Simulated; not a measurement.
## Strain and the gap of SnS₂ (CdI2 type)

SnS₂ (CdI2 type), relaxed with r2SCAN+rVV10 in a plane-wave code. Space group P-3m1 (No. 164), trigonal; conventional cell a = 3.661 Å, c = 5.962 Å, 23.06 Å³ an atom. Sn is surrounded by 6 S at 2.57 Å; S is surrounded by 3 Sn at 2.57 Å.

The axes x, y and z are those of this cell:
```xyz
3
Lattice="3.6608 0.0000 0.0000 -1.8304 3.1703 0.0000 0.0000 0.0000 5.9618" Properties=species:S:1:pos:R:3 pbc="T T T"
Sn    0.0000    0.0000    0.0000
S     0.0000    2.1135    1.4642
S     1.8304    1.0568    4.4976
```

Unstrained: The PBE gap is indirect, 1.432 eV (Γ–K (0.23 of the way from Γ) to k = (0, 0.464, 0.323)), below the direct gap of 1.917 eV at k = (0, -1/2, 1/4). The r2SCAN gap is indirect, 1.750 eV (Γ–K (0.23 of the way from Γ) to k = (0, 0.464, 0.323)), below the direct gap of 2.249 eV at k = (0, -1/2, 1/4). The HSE06 gap is indirect, 2.315 eV (Γ–K (0.23 of the way from Γ) to k = (0, 0.464, 0.323)), below the direct gap of 2.766 eV at k = (0, -1/2, 1/4). Meshes: PBE 12×12×4, r2SCAN 12×12×4, HSE06 6×6×4. Strains are changes of length per length. After each strain the atoms were relaxed again with r2SCAN+rVV10 within the symmetry that the strain leaves, so tilts or polar shifts that break it weren't tested; points keep the names that they have in the unstrained zone. Calculated for a static, non-magnetic cell.

Changes of the least gap in eV (an overlap counts as a negative gap):
```tsv
strain	volume change (%)	space group	PBE	r2SCAN	HSE06
epitaxial -3.0 % in the xy plane, free normal strain +2.23 %	-3.8	P-3m1	-0.025	-0.009	-0.078
epitaxial +1.5 % in the xy plane, free normal strain -1.23 %	+1.8	P-3m1	-0.170	-0.186	-0.170
isotropic +4.0 % on every length	+12.5	P-3m1	-0.107	-0.129	-0.089
uniaxial -5.0 % along x	-5.0	C2/m	-0.289	-0.287	-0.365
uniaxial +1.0 % along z	+1.0	P-3m1	+0.045	+0.047	+0.047
```

Epitaxial -3.0 % in the xy plane, free normal strain +2.23 %. HSE06: the gap goes from 2.315 to 2.237 eV (-0.078 eV); the edges go from Γ–K (0.23) → (0, 0.464, 0.323) to (0, 0.130, -0.161) → (0, 0.474, 0.362). Stress change with PBE, compression positive: xx +5.29, yy +5.29, zz +0.39 GPa.

Epitaxial +1.5 % in the xy plane, free normal strain -1.23 %. HSE06: the gap goes from 2.315 to 2.145 eV (-0.170 eV); the edges go from Γ–K (0.23) → (0, 0.464, 0.323) to Γ → (0, 0.456, 0.307). Stress change with PBE, compression positive: xx -2.20, yy -2.20, zz -0.22 GPa.

Isotropic +4.0 % on every length. HSE06: the gap goes from 2.315 to 2.226 eV (-0.089 eV); the edges go from Γ–K (0.23) → (0, 0.464, 0.323) to Γ → (0, 0.471, 0.279). Stress change with PBE, compression positive: xx -5.72, yy -5.72, zz -1.73 GPa.

Uniaxial -5.0 % along x, other directions held. HSE06: the gap goes from 2.315 to 1.950 eV (-0.365 eV); the edges go from Γ–K (0.23) → (0, 0.464, 0.323) to (0, 0.159, -0.143) → (-0.466, 0.003, 1/3). Stress change with PBE, compression positive: xx +7.82, yy +1.93, zz +0.96, yz -0.25 GPa.

Uniaxial +1.0 % along z, other directions held. HSE06: the gap goes from 2.315 to 2.362 eV (+0.047 eV); the edges go from Γ–K (0.23) → (0, 0.464, 0.323) to (-0.099, 0.193, 0) → (0, 0.466, 0.328). Stress change with PBE, compression positive: xx -0.14, yy -0.14, zz -0.28 GPa.

No spin-orbit coupling is included; it can move band edges with weight on the heavy atoms by tenths of an eV.

Where an edge lies off the special points, it is a point of the mesh or the k point where a search put PBE's edge or least direct gap, reused for the other functionals, whose own edges may lie a little apart.

Coordinates of k points refer to the reciprocal vectors of the primitive cell of the runs.

The meshes of the hybrids are coarse, so their gaps aren't converged to the digits shown.

Wall time of the runs with 3 atoms in the input: PBE single point (6 runs), 2.9 to 6.5 s each; r2SCAN single point (6 runs), 6.8 to 14 s each; HSE06 single point (6 runs), 86 s to 1.8 min each. They ran on 2 threads of Arm Neoverse V1. Launch command: `dft run input.yaml --threads 2 --pin off --max-ram 2211MiB --backend cpu --events-out ev --progress --plain --runs-dir out`. The times give a sense of scale, and aren't a controlled comparison. The hosts were shared, and the program was a development build.
